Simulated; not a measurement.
This log comes from an electronic-structure code, run on SiF as a chair-type functionalised monolayer. The cell was relaxed with r2SCAN and then strained (in-plane biaxial -2.0 %), with the atoms relaxed again with r2SCAN; k points keep the names of the unstrained zone.

The cell:
```
CELL_PARAMETERS angstrom
3.84939 0.00000 0.00000
-1.92470 3.33367 0.00000
0.00000 0.00000 31.25120
ATOMIC_POSITIONS crystal
Si 0.33333 0.66667 0.33178
Si 0.66667 0.33333 0.30819
F 0.33333 0.66667 0.38324
F 0.66667 0.33333 0.25674
```
The sheet repeats along a and b alone.

Main lines of the log:
```
scf.n_extra_bands = 5 over 11 filled bands (N_el = 22.0): the run solves 16 bands
Crystal: 4 atoms, lattice volume = 401.034 Å³
Basis set: ecut = 420 eV, 7821 PW (Γ)
Bands: 16, of which v1, the nominal top of the filled ones, is band 11 counted from 1 (10 counted from 0)
Symmetry: 12 space group operations
Space group: P-3m1 (ITA 164)
k-points: 7 of 36
Exchange kernel: α = 0.2500, screened, ω = 0.2079 Å⁻¹, Wigner–Seitz truncation, v(0) = 1046.6683 eV·Å³, q-mesh 6×6×1
preconditioner: auto → none  [insulator: Δε(μ)=1.274 eV  ℏωp=7.9 eV]
hybrid outer 1: dexx = +8.991e-3 eV, tail = 1.02e-5 eV
hybrid outer 2: dexx = +2.727e-7 eV, tail = 1.06e-8 eV, Δε = 2.22e-3 eV, ΔF = 1.67e-2 eV/Å
hybrid outer 3: dexx = +1.608e-10 eV, tail = 1.84e-10 eV, Δε = 4.43e-5 eV, ΔF = 3.63e-4 eV/Å
WARN: The output density's exchange-correlation potential varies sharply where the density is thin. Do not read a vacuum level from v_tot or v_xc, or from such a field of the output density. […]
hybrid SCF converged: 3 outer / 13 inner (+5 warm-up)
Free energy (F): -2890.111362 eV
Fermi energy:    -6.882443 eV
--- Per-component energies (eV) ---
  E_band       = -377.660725
  E_kinetic    = 501.502437
  E_local      = -21823.629009
  E_nonlocal   = 193.806285
  E_hartree    = 10614.811914
  E_xc         = -217.626074
  E_vxc        = -238.597803
  E_exx        = -64.760103
  E_paw        = -1415.575537
  E_vpaw       = -110.850163
  E_ewald      = 9321.533218
  E_core_change = -0.178628
--- Forces (eV/Å), atoms counted from 1 ---
  atom   1  Si      0.00000      0.00000      0.07762
  atom   2  Si      0.00000      0.00000    -0.07762
  atom   3  F       0.00000      0.00000    -0.08586
  atom   4  F       0.00000      0.00000      0.08586
--- 2D stress c σ (N/m, compression-positive) ---
        1.748819       0.000000       0.000000
        0.000000       1.748819       0.000000
        0.000000       0.000000       0.000000
  P = ½ c Tr σ = 1.7488 N/m
--- Band table (eV; the first three rows and the last of 7) ---
  k-point 0: bands = […, -13.4250, -13.4250, -13.3068, -13.3068, -6.8824, -6.8824, -5.5090, -2.2118, -2.2118, -1.5577, …]
  k-point 1: bands = […, -13.5911, -13.4754, -13.3208, -13.2217, -8.6038, -7.3660, -4.8708, -2.7107, -1.0290, -0.2560, …]
  k-point 2: bands = […, -13.9317, -13.5707, -13.3539, -13.0001, -10.7755, -8.0224, -4.3526, -2.9173, 0.2942, 0.9386, …]
  k-point 6: bands = […, -14.0603, -14.0419, -13.5470, -12.1557, -12.1557, -10.0365, -1.3851, -1.3851, 0.1630, 0.3889, …]
```

bands.tsv, columns around the gap (it counts bands from 0):
```tsv
# k_distance	band_6	band_7	band_8	band_9	band_10	band_11	band_12	band_13	band_14
# fermi_ev = -6.882443
# [0, 0, 0] at k_distance = 0.000000
# [0.5, 0, 0] at k_distance = 0.942382
# [0.3333333333, 0.3333333333, 0] at k_distance = 1.486467
# levels_relative_to = fermi_ev
0.000	-6.543	-6.424	-6.424	0.000	0.000	1.373	4.671	4.671	5.325
0.942	-6.735	-6.489	-5.853	-4.921	-1.389	2.450	4.982	5.596	9.493
1.486	-7.159	-6.665	-5.273	-5.273	-3.154	5.497	5.497	7.045	7.271
```
In order the rows are Γ, M, K.

**Question.** Which of these blocks stood in the input: relax, gw, phonons, dielectric, magnetization (spin_orbit)?

**Answer.** None of them. A single point prints forces and stress when the output block asks for them.

**Question.** Which k mesh was typed?

**Answer.** 6×6×1, Γ-centred.

**Question.** How were the bands filled?

**Answer.** Fixed occupations.

**Question.** Which functional?

**Answer.** HSE06. The exchange loop and the term E_exx show exact exchange. The lines shown narrow the functional down without fixing it; this is the one that was run.

Run as `dft run input.yaml --threads 4 --pin off --max-ram 5529MiB --backend cpu --events-out ev --progress --plain --runs-dir out`. Wall time 110 s on 4 threads of Arm Neoverse V1 (shared host), load about 0.6 per core; peak host memory 4.7 GiB.

Spin-unpolarised throughout. Whether this structure exists isn't addressed.

The meshes of the hybrids are coarse, so their gaps aren't converged to the digits shown.
